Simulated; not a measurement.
# WO2, rutile type: one geometry, two states

An SCF can end in more than one state. Here WO2, rutile type, a borrowed structure type, volume estimated, is run from each state found earlier: which lies lowest, and what else changes?

All numbers below are computed with an electronic-structure code (DFT, PBE, with U_eff = 1.83 eV on W d, plane waves, PAW).

**1. The cell**

The structure is tetragonal, space group P4_2/mnm (No. 136). Conventional cell: a = 4.649 Å, b = 4.649 Å, c = 3.056 Å, α = 90.00°, β = 90.00°, γ = 90.00°. Around W (site symmetry mmm) lie 6 O at 2.00 Å. Around O (site symmetry m2m) lie 3 W at 2.00 Å.

In its conventional cell, by symmetry (the run takes the cell typed in the input):

```cif
data_structure
_symmetry_space_group_name_H-M 'P4_2/mnm'
_symmetry_Int_Tables_number 136
_cell_length_a 4.6493
_cell_length_b 4.6493
_cell_length_c 3.0562
_cell_angle_alpha 90.000
_cell_angle_beta 90.000
_cell_angle_gamma 90.000
_cell_volume 66.06
loop_
_atom_site_label
_atom_site_type_symbol
_atom_site_symmetry_multiplicity
_atom_site_Wyckoff_symbol
_atom_site_fract_x
_atom_site_fract_y
_atom_site_fract_z
_atom_site_occupancy
W1 W 2 a 0.00000 0.00000 0.00000 1
O1 O 4 f 0.30400 0.30400 0.00000 1
```

The states: A, W1 down, W2 down (collinear spin); B, W1 up, W2 down (collinear spin). Each run reads its own saved solution as saved_state.

**2. State A: the run**

The input, input.yaml:

```yaml
crystal:
  lattice:
    - [4.64931411, 0.0, 0.0]
    - [0.0, 4.64931411, 0.0]
    - [0.0, 0.0, 3.05623442]
  atoms:
    - { symbol: W, position: [0.0, 0.0, 0.0], spin: 2.0 }
    - { symbol: W, position: [0.5, 0.5, 0.5], spin: -2.0 }
    - { symbol: O, position: [0.304, 0.304, 0.0] }
    - { symbol: O, position: [0.696, 0.696, 0.0] }
    - { symbol: O, position: [0.804, 0.196, 0.5] }
    - { symbol: O, position: [0.196, 0.804, 0.5] }
  symmetry: { detect: false, time_reversal: true }
kpoints:
  mp_grid: { grid: [5, 5, 8], shift: [0, 0, 0] }
  band_path:
    path:
      - [0.0, 0.0, 0.0]
      - [0.0, 0.5, 0.0]
      - [0.5, 0.5, 0.0]
      - [0.0, 0.0, 0.0]
      - [0.0, 0.0, 0.5]
      - [0.0, 0.5, 0.5]
      - [0.5, 0.5, 0.5]
      - [0.0, 0.0, 0.5]
      - [0.0, 0.5, 0.0]
      - [0.0, 0.5, 0.5]
      - [0.5, 0.5, 0.0]
    npoints: 6
magnetization:
  spin_polarized: true
scf:
  occupations: { method: fermi_dirac, width: 0.0564 }
  lower_state_search: "off"
  max_iter: 200
hamiltonian:
  pseudopotentials: { kind: paw }
  xc: pbe
  hubbard:
    projectors: all-electron-ortho-atomic
    sites: [{ species: W, l: d, u_eff: 1.83 }]
basis:
  ecutwfc: 420
  fft_grid_basis: typed
output:
  forces: true
  stress: true
  eigenvalues: true
  bader: true
  populations: true
  elf: true
  write_potential: true
  volumetric_format: npy
  dos:
    e_range: [-12, 8]
    de: 0.05
    projected: { site_lists: { O: [O], W: [W] } }
checkpoint:
  read: saved_state
```

Log, shortened:

```text
Warning: checkpoint.read: basis.xc_grid differs: saved 1, current 2 (points along each axis for each point of the dense box; where the key is left out runs that use forces, runs that use the stress, dielectric runs by a finite field, finite-displacement phonons, runs of [...]
Warning: RAYON_NUM_THREADS=1 ignored (pool sized by the plan → 1); use --threads N
W: projections on atomic orbitals take those of the free atom [Kr 4d10 4f14] 5s2 5p6 5d4 6s2, of charge +0.00 (hamiltonian.pseudopotentials.projection_atoms); the dataset's partial waves leave at most 6.5e-5 of an orbital's norm unspanned inside its sphere
O: projections on atomic orbitals take those of the free atom [He] 2s2 2p4, of charge +0.00 (hamiltonian.pseudopotentials.projection_atoms); the dataset's partial waves leave at most 1.9e-8 of an orbital's norm unspanned inside its sphere
[...]
Pseudopotentials: kind: paw
Pseudopotential: W, paw, valence charge 14, recommended cutoff 420 eV (normal), W.paw
Pseudopotential: O, paw, valence charge 6, recommended cutoff 420 eV (normal), O.paw
Functional definition: PBE
[...]
Crystal: 6 atoms, lattice volume = 66.064 Å³
Basis set: ecut = 420 eV, 1275 PW (Γ), exchange–correlation on 64×64×48 points (8 copies of the dense FFT grid, shifted against one another)
Bands: 34, of which v1, the nominal top of the filled ones, is band 26 counted from 1 (25 counted from 0)
Symmetry: 1 space group operations
k-points: 101 of 200 (time reversal used)
[...]
Starting moments: Σ|m| = 4 μB on 2 of 6 sites; this step starts from the density that it was given
[...]
WARN: the starting moments were not kept: 1 of 2 ended reversed and 1 kept their direction, counting a site from 0.1 of the cell's largest site moment. The largest reversed, site 0 (counted from 0, in the order of the report's site_moments_mub), started with +2.0 μB and closes at -9.8e-1 [...]
Absolute magnetization: 4.1550 μB (∫|ρ↑−ρ↓|, with the PAW one-centre terms)
Spin contamination: 0.0414 ħ² per cell (⟨S²⟩ above its minimum at these occupations)
Per-site moments (μB) at R_I (Å): [(-0.9799698947193641, 0.8245204329898623), (-0.9799700688273164, 0.8245204329898623), (-0.015535579115155638, 0.8245204329898623), (-0.015535571339139262, 0.8245204329898623), (-0.015535471391877345, 0.8245204329898623), (-0.015535466832456017, [...]
Free energy (F): -23035.458848 eV
[...]
E sigma→0 (E₀):  -23035.450508 eV
Entropy (-TS):   -0.016681 eV (-2.780 meV/atom)
Fermi energy:    14.971379 eV
[...]
--- Forces (eV/Å), atoms counted from 1 ---
  atom   1  W     -0.00000003     0.00000001    -0.00000000
  atom   2  W     -0.00000003    -0.00000002    -0.00000002
  atom   3  O     -0.44176386    -0.44176453     0.00000033
  atom   4  O      0.44176386     0.44176447    -0.00000025
  atom   5  O     -0.44176448     0.44176417     0.00000028
  atom   6  O      0.44176451    -0.44176423    -0.00000028
[...]
--- Stress (GPa, compression-positive) ---
       15.892542      -0.000011      -0.000002
       -0.000011      15.892543      -0.000001
       -0.000002      -0.000000      40.617258
  P = ⅓ Tr σ = 24.1341 GPa (241.341 kbar)
--- Band table (eV; the first three rows and the last of 202) ---
[...]
Occupation matrices written to <dir>
--- Löwdin populations: 6 sites ---
  site symbol       q [e]    m [muB]
     0      W     12.5487    -1.9870
     1      W     12.5487    -1.9870
     2      O      6.6736     0.0055
     3      O      6.6736     0.0055
     4      O      6.6736     0.0055
     5      O      6.6736     0.0055
  spilling = 0.004003 (of n_electrons = 52.000000)
--- Bader charges: 6 sites ---
  site symbol  charge [e]  shift [e]    m [muB]
     0      W      2.4023     0.0017    -1.7442
     1      W      2.4023     0.0017    -1.7442
     2      O     -1.2011     0.0009    -0.1279
     3      O     -1.2011     0.0009    -0.1279
     4      O     -1.2011     0.0009    -0.1279
     5      O     -1.2011     0.0009    -0.1279
  estimated error of the sums over rays = 3.8e-4 e
```

Run time: 2.1 min. Hardware: 1 thread of an Arm CPU, shared host; peak memory 0.65 GiB.

**3. State A: levels and charges**

Counts of states in windows (eV from the Fermi level; tetrahedra), total and projected:

```
from    to  total    up  down   O p   W d
-8.0  -7.0   4.23  2.61  1.62  2.99  1.09
-7.0  -6.0   3.70  1.80  1.90  2.90  0.61
-6.0  -5.0   5.36  2.64  2.72  4.51  0.66
-5.0  -4.0   4.77  2.77  2.00  4.37  0.31
-4.0  -3.0   0.54  0.28  0.25  0.52  0.01
-3.0  -2.0   0.04  0.00  0.04  0.00  0.03
-2.0  -1.0   1.38  0.00  1.38  0.23  1.09
-1.0   0.0   2.58  0.00  2.58  0.47  2.06
 0.0   1.0   1.44  0.41  1.03  0.34  1.05
 1.0   2.0   2.98  2.09  0.89  0.51  2.36
 2.0   3.0   2.47  2.39  0.08  0.38  2.01
 3.0   4.0   1.25  1.10  0.15  0.23  0.90
 4.0   5.0   1.97  0.31  1.66  0.22  1.03
```

By element, from the tables in the log (a charge is positive for electrons lost): Löwdin charges also hold the electrons that the projection spills.

```csv
element,atoms,Bader charge (e),Bader volume (Å³),Löwdin charge (e),"Bader moment, size (μB)"
W,2,+2.40,10.8,+1.45,1.74
O,4,-1.20,11.1,-0.67,0.13
```

Löwdin charges rest on a small set of atomic orbitals that misses 0.4 % of the electrons, so they need not add up to the cell's charge and can differ from Bader's even in sign.

Eigenvalues of the corrected shells' occupation matrices:

```
atom  shell  spin               eigenvalues
  W1      d    up  0.13 0.17 0.17 0.30 0.30
  W1      d  down  0.35 0.36 0.59 0.76 0.97
  W2      d    up  0.13 0.17 0.17 0.30 0.30
  W2      d  down  0.35 0.36 0.59 0.76 0.97
```

The main site moments: W1 down, W2 down.

**4. State B: the run**

Edit input.yaml of step 2 so:

```diff
@@ -15,16 +15,2 @@
   mp_grid: { grid: [5, 5, 8], shift: [0, 0, 0] }
-  band_path:
-    path:
-      - [0.0, 0.0, 0.0]
-      - [0.0, 0.5, 0.0]
-      - [0.5, 0.5, 0.0]
-      - [0.0, 0.0, 0.0]
-      - [0.0, 0.0, 0.5]
-      - [0.0, 0.5, 0.5]
-      - [0.5, 0.5, 0.5]
-      - [0.0, 0.0, 0.5]
-      - [0.0, 0.5, 0.0]
-      - [0.0, 0.5, 0.5]
-      - [0.5, 0.5, 0.0]
-    npoints: 6
 magnetization:
```

Log, shortened:

```text
Warning: checkpoint.read: basis.xc_grid differs: saved 1, current 2 (points along each axis for each point of the dense box; where the key is left out runs that use forces, runs that use the stress, dielectric runs by a finite field, finite-displacement phonons, runs of [...]
Warning: RAYON_NUM_THREADS=1 ignored (pool sized by the plan → 1); use --threads N
W: projections on atomic orbitals take those of the free atom [Kr 4d10 4f14] 5s2 5p6 5d4 6s2, of charge +0.00 (hamiltonian.pseudopotentials.projection_atoms); the dataset's partial waves leave at most 6.5e-5 of an orbital's norm unspanned inside its sphere
O: projections on atomic orbitals take those of the free atom [He] 2s2 2p4, of charge +0.00 (hamiltonian.pseudopotentials.projection_atoms); the dataset's partial waves leave at most 1.9e-8 of an orbital's norm unspanned inside its sphere
[...]
[... 2 set-up lines as earlier in the session ...]
[...]
  atom   4  O      0.32888023     0.71305390     0.00000119
  atom   5  O     -0.71306910     0.32889121     0.00000500
  atom   6  O      0.71306910    -0.32889121    -0.00000500
[...]
--- Stress (GPa, compression-positive) ---
       20.092740       0.000010      -0.000025
        0.000003      20.092687       0.000029
       -0.000025       0.000029      23.072687
  P = ⅓ Tr σ = 21.0860 GPa (210.860 kbar)
--- Band table (eV; the first three rows and the last of 202) ---
[...]
Occupation matrices written to <dir>
--- Löwdin populations: 6 sites ---
  site symbol       q [e]    m [muB]
     0      W     12.5530     1.4213
     1      W     12.5530    -1.4213
     2      O      6.6701    -0.0096
     3      O      6.6701    -0.0096
     4      O      6.6701     0.0096
     5      O      6.6701     0.0096
  spilling = 0.004107 (of n_electrons = 52.000000)
--- Bader charges: 6 sites ---
  site symbol  charge [e]  shift [e]    m [muB]
     0      W      2.4116     0.0017     1.2626
     1      W      2.4116     0.0017    -1.2626
     2      O     -1.2058     0.0009    -0.0490
     3      O     -1.2058     0.0009    -0.0490
     4      O     -1.2058     0.0009     0.0490
     5      O     -1.2058     0.0009     0.0490
  estimated error of the sums over rays = 4.1e-4 e
```

It took 2.4 min on 1 thread of an Arm CPU, shared host; peak memory 0.63 GiB.

**5. What state B looks like**

Counts of states in windows (eV from the Fermi level; tetrahedra), total and projected:

| from | to | total | up | down | O p | W d |
| --- | --- | --- | --- | --- | --- | --- |
| -8.0 | -7.0 | 4.20 | 2.10 | 2.10 | 2.95 | 1.09 |
| -7.0 | -6.0 | 3.79 | 1.90 | 1.90 | 3.00 | 0.60 |
| -6.0 | -5.0 | 5.52 | 2.76 | 2.76 | 4.68 | 0.66 |
| -5.0 | -4.0 | 4.30 | 2.15 | 2.15 | 3.97 | 0.26 |
| -4.0 | -3.0 | 0.44 | 0.22 | 0.22 | 0.42 | 0.01 |
| -3.0 | -2.0 | 0.00 | 0.00 | 0.00 | 0.00 | 0.00 |
| -2.0 | -1.0 | 0.58 | 0.29 | 0.29 | 0.11 | 0.43 |
| -1.0 | 0.0 | 3.39 | 1.70 | 1.70 | 0.60 | 2.71 |
| 0.0 | 1.0 | 2.26 | 1.13 | 1.13 | 0.35 | 1.85 |
| 1.0 | 2.0 | 2.76 | 1.39 | 1.39 | 0.49 | 2.18 |
| 2.0 | 3.0 | 2.94 | 1.47 | 1.47 | 0.59 | 2.23 |
| 3.0 | 4.0 | 0.15 | 0.07 | 0.07 | 0.03 | 0.06 |
| 4.0 | 5.0 | 2.63 | 1.32 | 1.32 | 0.26 | 1.42 |

By element, from the tables in the log (a charge is positive for electrons lost): Löwdin charges also hold the electrons that the projection spills.

```
element  atoms  Bader charge (e)  Bader volume (Å³)  Löwdin charge (e)  Bader moment, size (μB)
      W      2             +2.41               10.8              +1.45                     1.26
      O      4             -1.21               11.1              -0.67                     0.05
```

The Löwdin projection spills 0.4 % of the electrons and depends on the orbitals chosen; where it disagrees with Bader's partition, neither is an observable.

Eigenvalues of the corrected shells' occupation matrices:

```csv
atom,shell,spin,eigenvalues
W1,d,up,0.32 0.33 0.38 0.85 0.86
W1,d,down,0.15 0.21 0.32 0.33 0.34
W2,d,up,0.15 0.21 0.32 0.33 0.34
W2,d,down,0.32 0.33 0.38 0.85 0.86
```

The main site moments: W1 up, W2 down.

**6. Comparison**

```csv
state,free energy (meV/atom),largest site moment (μB),size of the net moment (μB/cell),gap (eV),pressure (GPa),largest force (eV/Å),SCF cycles
A,0.0,0.98,4.00,half-metal,24.1,0.62,11
B,51.6,0.71,0.00,metal,21.1,0.79,13
```

What this shows: State A lies lowest, 51.6 meV per atom under state B. They differ in kind: A is a half-metal, B is a metal. Spin-orbit coupling, left out here, can change that for 5d elements. At the same volume their pressures differ by 3.0 GPa. Every run converged, so convergence alone does not show that a state is the lowest.
